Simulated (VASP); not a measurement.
# NbTe2 (P-3m1) in VASP: further runs, part 2 of 2

VASP 6.6.1.

### Step 5. Single point, PBEsol, non-collinear spin, random start

Contents of INCAR:

```
PREC = Accurate ; ENCUT = 520
EDIFF = 1E-6 ; ISMEAR = 0
SIGMA = 0.05 ; LREAL = False
LASPH = True ; NELM = 60
ALGO = Normal ; ISIF = 2
LWAVE = False ; LCHARG = False
LNONCOLLINEAR = True ; MAGMOM = 0.031 -0.054 -0.137 0 0 0 0 0 0
LORBIT = 11 ; LMAXMIX = 4
GGA = PS
```

Contents of KPOINTS:

```
Automatic mesh
0
Gamma
  5 5 3
```

Contents of POSCAR:

```
NbTe2
1.0
    4.0628993100      0.0000000000      0.0000000000
   -2.0314496500      3.5185740100      0.0000000000
    0.0000000000      0.0000000000      6.5542998300
Nb Te
1 2
Direct
    0.0000000000      0.0000000000      0.0000000000
    0.3333333333      0.6666666667      0.2520000000
    0.6666666667      0.3333333333      0.7480000000
```

Potentials or basis: VASP PAW PBE potentials, release 64 (Nb_sv, Te).

Started as:

```bash
> cat potpaw_PBE.64/Nb_sv/POTCAR potpaw_PBE.64/Te/POTCAR > POTCAR
> mpirun -np 1 vasp_ncl > vasp.out
```

OUTCAR:

```text
PREC = Accurate
   ENCUT = 520
   EDIFF = 1E-6
   ISMEAR = 0
   LREAL = False
   LASPH = True
   NELM = 60
   ISIF = 2
   LNONCOLLINEAR = True
   LORBIT = 11
   GGA = PS

 ion  position               nearest neighbor table
   1  0.000  0.000  0.000-   2 2.87   3 2.87   3 2.87   2 2.87   3 2.87   2 2.87
   2  0.333  0.667  0.252-   1 2.87   1 2.87   1 2.87
   3  0.667  0.333  0.748-   1 2.87   1 2.87   1 2.87

  LATTYP: Found a hexagonal cell.
 ALAT       =     4.0628993100
 C/A-ratio  =     1.6132075471

  Lattice vectors:

 A1 = (   4.0628993100,   0.0000000000,   0.0000000000)
 A2 = (  -2.0314496500,   3.5185740100,   0.0000000000)
 A3 = (   0.0000000000,   0.0000000000,   6.5542998300)

Analysis of symmetry for initial positions (statically):
=====================================================================
 Subroutine PRICEL returns:
 Original cell was already a primitive cell.

 Routine SETGRP: Setting up the symmetry group for a
 hexagonal supercell.

 Subroutine GETGRP returns: Found 12 space group operations
 (whereof 12 operations were pure point group operations)
 out of a pool of 24 trial point group operations.

[... 1042 lines left out ...]
  energy-cutoff  :      520.00
  volume of cell :       93.70
      direct lattice vectors                 reciprocal lattice vectors
     4.062899310  0.000000000  0.000000000     0.246129654  0.142103022  0.000000000
    -2.031449650  3.518574010  0.000000000     0.000000000  0.284206044  0.000000000
     0.000000000  0.000000000  6.554299830     0.000000000  0.000000000  0.152571598

 POSITION                                       TOTAL-FORCE (eV/Angst)
 -----------------------------------------------------------------------------------
      0.00000      0.00000      0.00000         0.000000      0.000000      0.000000
      0.00000      2.34572      1.65168        -0.000003     -0.000000      0.043244
      2.03145      1.17286      4.90262         0.000003      0.000000     -0.043244
 -----------------------------------------------------------------------------------
    total drift:                                0.000000     -0.000000      0.000000

  FREE ENERGIE OF THE ION-ELECTRON SYSTEM (eV)
  ---------------------------------------------------
  free  energy   TOTEN  =       -18.6323616749 eV

  energy  without entropy=      -18.6288044756  energy(sigma->0) =      -18.63058308

 total charge

# of ion       s       p       d       tot
------------------------------------------
    1        2.155   5.981   2.324  10.460
    2        1.380   1.959   0.040   3.378
    3        1.380   1.959   0.040   3.378
--------------------------------------------------
tot          4.914   9.898   2.403  17.216

 magnetization (x)

# of ion       s       p       d       tot
------------------------------------------
    1       -0.000  -0.000  -0.000  -0.000
    2        0.000   0.000  -0.000   0.000
    3        0.000   0.000  -0.000   0.000
--------------------------------------------------
tot         -0.000   0.000  -0.000  -0.000

 magnetization (y)

# of ion       s       p       d       tot
------------------------------------------
    1        0.000   0.000   0.000   0.000
    2       -0.000  -0.000   0.000  -0.000
    3       -0.000  -0.000   0.000  -0.000
--------------------------------------------------
tot          0.000  -0.000   0.000   0.000

 magnetization (z)

# of ion       s       p       d       tot
------------------------------------------
    1        0.000   0.000   0.000   0.000
    2       -0.000  -0.000   0.000  -0.000
    3       -0.000  -0.000   0.000  -0.000
--------------------------------------------------
tot          0.000  -0.000   0.000   0.000
```

stdout:

```text
POSCAR found type information on POSCAR NbTe
 POSCAR found :  2 types and       3 ions
 scaLAPACK will be used
 -----------------------------------------------------------------------------
|                                                                             |
|                                                                             |
|     You enforced a specific xc type in the INCAR file but a different       |
|     I HOPE YOU KNOW WHAT YOU ARE DOING!                                     |
|                                                                             |
 -----------------------------------------------------------------------------

 LDA part: xc-table for (Slater+PW92), standard interpolation
 POSCAR, INCAR and KPOINTS ok, starting setup
 FFT: planning ... GRIDC
 FFT: planning ... GRID_SOFT
 FFT: planning ... GRID
 WAVECAR not read
 entering main loop
```

Hardware: 1 thread of Intel Xeon Platinum 8259CL at 2.50GHz (Skylake/Cascade Lake), shared host.

Results:

```
Free energy                                           : -18.6324 eV
Pressure                                              : -6.6 GPa
Largest force                                         : 0.043 eV/Å
Band gap on the k mesh                                : none (metal or under the smearing width)
Net moment                                            : 0.00 μB per cell
Valence electrons inside the program's atomic spheres : Nb 10.46; Te 3.38
```

Forces in eV/Å, atoms in the order of the input:
```
Nb   0.000  0.000  0.000
Te   0.000  0.000  0.043
Te   0.000  0.000 -0.043
```

Stress tensor (GPa, compression positive):
```
-9.22  0.00  0.00
 0.00 -9.22  0.00
 0.00  0.00 -1.36
```

Moments on the atoms (μB; x, y, z):
```
Nb  0.00 0.00 0.00
Te  0.00 0.00 0.00
Te  0.00 0.00 0.00
```

Caveat: the PAW data sets were made with another functional, which shifts forces and pressure a little; this functional lacks dispersion, which binds the layers, so the pressure and a relaxed spacing across them are unreliable. The run has no spin-orbit coupling, so splittings on Te are missing.

### Step 6. The runs side by side

| spin | fixed moment (μB) | gap on the mesh (eV) | pressure (GPa) | moment (μB) | largest force (eV/Å) |
| --- | --- | --- | --- | --- | --- |
| collinear, ferromagnetic start | - | none | -6.6 | 0.00 | 0.04 |
| collinear, random start | - | none | -6.6 | 0.00 | 0.04 |
| collinear, ferromagnetic start | 2 | - | -4.8 | 2.00 | 0.10 |
| non-collinear, random start | - | none | -6.6 | 0.00 | 0.04 |

Alike in all rows: task single point; level PBEsol; potentials or basis VASP PAW PBE potentials, release 64 (Nb_sv, Te); cell as given; k mesh 5 × 5 × 3; cutoff (eV) 520; smearing gaussian 0.05 eV.

Every run on the cell as given and a fine mesh finds a metal.

Caveats: the PAW data sets were made with another functional, which shifts forces and pressure a little; this functional lacks dispersion, which binds the layers, so the pressure and a relaxed spacing across them are unreliable; the moment is held away from its start (some runs); the total moment is fixed, so each spin has its own Fermi level (some runs).

Total energies depend on the potentials used, so only differences within one code and one set of settings carry meaning.
